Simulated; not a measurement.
Computed with DFT PBE, scalar-relativistic, plane waves, PAW. Cutoff 420 eV, Γ-centred meshes of about 0.25 Å⁻¹ or finer for metals and 0.3 Å⁻¹ for insulators (2π included), Gaussian smearing. No spin polarisation.

All energies are static (0 K, no zero-point motion).

Two forms of ScGa3N2 were relaxed alike.

A.

```cif
data_structure
_symmetry_space_group_name_H-M 'P4/mmm'
_symmetry_Int_Tables_number 123
_cell_length_a 3.0284
_cell_length_b 3.0284
_cell_length_c 10.9185
_cell_angle_alpha 90.000
_cell_angle_beta 90.000
_cell_angle_gamma 90.000
_cell_volume 100.14
loop_
_atom_site_label
_atom_site_type_symbol
_atom_site_symmetry_multiplicity
_atom_site_Wyckoff_symbol
_atom_site_fract_x
_atom_site_fract_y
_atom_site_fract_z
_atom_site_occupancy
Sc1 Sc 1 a 0.00000 0.00000 0.00000 1
Ga1 Ga 2 g 0.00000 0.00000 0.68623 1
Ga2 Ga 1 d 0.50000 0.50000 0.50000 1
N1 N 2 h 0.50000 0.50000 0.93626 1
```

B.

```cif
data_structure
_symmetry_space_group_name_H-M 'P-3m1'
_symmetry_Int_Tables_number 164
_cell_length_a 3.1828
_cell_length_b 3.1828
_cell_length_c 9.0572
_cell_angle_alpha 90.000
_cell_angle_beta 90.000
_cell_angle_gamma 120.000
_cell_volume 79.46
loop_
_atom_site_label
_atom_site_type_symbol
_atom_site_symmetry_multiplicity
_atom_site_Wyckoff_symbol
_atom_site_fract_x
_atom_site_fract_y
_atom_site_fract_z
_atom_site_occupancy
Sc1 Sc 1 a 0.00000 0.00000 0.00000 1
Ga1 Ga 1 b 0.00000 0.00000 0.50000 1
Ga2 Ga 2 d 0.66667 0.33333 0.27499 1
N1 N 2 d 0.33333 0.66667 0.14181 1
```

Problem. Which is lower in energy, and by how much?

Solution. B is lower, by 0.36 eV/atom. A has space group P4/mmm (No. 123), 16.7 Å³/atom and no gap on its mesh; B has space group P-3m1 (No. 164), 13.2 Å³/atom and no gap. Counting N atoms around Ga and Sc (those within 1.25 times the shortest such distance or 1.15 times the sum of covalent radii, 1.27 where that leaves under three; the shortest distance is added where it exceeds 1.18 times the sum of covalent radii; a slash parts the counts of unlike sites), A has Sc 8, Ga 4 from 3.5 Å/2+8 from 4.8 Å and B has Sc 6, Ga 3/6 from 3.7 Å. A holds N–N pairs (shortest 1.39 Å); in B the shortest N–N distance is 3.16 Å. The denser one is the lower, and pressure would at first widen the difference. In A, around Sc lie 8 N at 2.25 Å, 4 Sc at 3.03 Å and 2 Ga at 3.43 Å; Ga on a site of symmetry 4mm is surrounded by 8 Ga at 2.95–3.03 Å, 1 Sc at 3.43 Å and 4 N at 3.47 Å; N is surrounded by 1 N at 1.39 Å, 4 Sc at 2.25 Å, 4 N at 3.03 Å, 4 N at 3.33 Å and 4 Ga at 3.47 Å; 1 more site not described. In B, Sc is surrounded by 6 N at 2.24 Å, 6 Ga at 3.10 Å and 6 Sc at 3.18 Å; Ga on a site of symmetry -3m is surrounded by 6 Ga at 2.74 Å and 6 Ga at 3.18 Å; around N lie 3 Ga at 2.20 Å and 3 Sc at 2.24 Å; 1 more site not described. Both come from trial cells of a structure search.

Trial moments fell under 0.15 μB along the way in P4/mmm and P-3m1; another start might hold them. With atoms moved at random, B came back. A had no clear such test and can be a saddle point.

Wall times, where recorded: PBE single point (4 runs, 6 atoms), 21 to 39 s each on one thread; PBE cell relaxation (2 runs, 6 atoms), 97 s to 5.9 min each on one thread; PBE phonon run, 24 min on 3 threads. They ran on Arm Neoverse N1. Launch command of the longest: `dft run input.yaml --threads 3 --pin off --max-ram 7680MiB --backend cpu --events-out ev --progress --plain --runs-dir out`. The times give a sense of scale, and aren't a controlled comparison. The hosts were shared, so the times are rough. The program was a development build.
